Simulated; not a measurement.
Computed with an electronic-structure code, DFT PBE, scalar-relativistic, plane waves, PAW. Settings: cutoff 420 eV, Γ-centred meshes spaced at most about 0.3 Å⁻¹ (2π included), Gaussian smearing. No spin polarisation in the final relaxations.

Temperature and zero-point effects are left out.

Two relaxed structures of BeZn2O3:

A.

```yaml
crystal:
  lattice:
    - [3.06790, 0.00000, 0.00000]
    - [-1.53395, 2.65688, 0.00000]
    - [0.00000, 0.00000, 7.71297]
  atoms:
    - { symbol: Be, position: [0.66667, 0.33333, 0.34176] }
    - { symbol: Zn, position: [0.00000, 0.00000, 0.01960] }
    - { symbol: Zn, position: [0.33333, 0.66667, 0.65608] }
    - { symbol: O, position: [0.33333, 0.66667, 0.90922] }
    - { symbol: O, position: [0.66667, 0.33333, 0.54792] }
    - { symbol: O, position: [0.00000, 0.00000, 0.27542] }
```

B.

```yaml
crystal:
  lattice:
    - [2.88913, 0.00000, 0.00000]
    - [-1.44457, 2.50206, 0.00000]
    - [0.00000, 0.00000, 7.29376]
  atoms:
    - { symbol: Be, position: [0.00000, 0.00000, 0.50000] }
    - { symbol: Zn, position: [0.33333, 0.66667, 0.17925] }
    - { symbol: Zn, position: [0.66667, 0.33333, 0.82075] }
    - { symbol: O, position: [0.66667, 0.33333, 0.36286] }
    - { symbol: O, position: [0.33333, 0.66667, 0.63714] }
    - { symbol: O, position: [0.00000, 0.00000, 0.00000] }
```

Task: Which is lower in energy, and by how much?

Result: A is lower, by 245 meV/atom. A has Be and Zn ordered on zinc blende sites, space group P3m1 (No. 156), 10.5 Å³/atom and a gap of 1.50 eV on its mesh; B has Be and Zn ordered on rock salt sites, space group P-3m1 (No. 164), 8.8 Å³/atom and a gap of 1.97 eV. Counting O atoms around Be and Zn (those within 1.25 times the shortest such distance or 1.15 times the sum of covalent radii, 1.27 where that leaves under three; a plus sign parts nearer from farther groups; the shortest distance is added where it exceeds 1.18 times the sum of covalent radii), A has Be 1+3, Zn 4 and B has Be 6 from 1.9 Å, Zn 6. The lower one is the more open, so pressure narrows the difference. Both come from invented guesses. A third cell relaxed alike, in I-4m2, lies 47 meV/atom below the lower of the two.

Kohn–Sham gaps at this level usually fall short of measured ones. Cells relaxed within their symmetry can be saddle points.

Run times: 3 of the runs behind this (PBE cell relaxation; inputs of 6 atoms) took 68 s to 4.6 min of wall time each, on one thread of Intel Xeon at 2.5 GHz (Skylake/Cascade Lake). Launch command: `dft run input.yaml --threads 1 --pin off --max-ram 2560MiB --backend cpu --events-out ev --progress --plain --runs-dir out`. The hosts were shared, and the program was a development build.
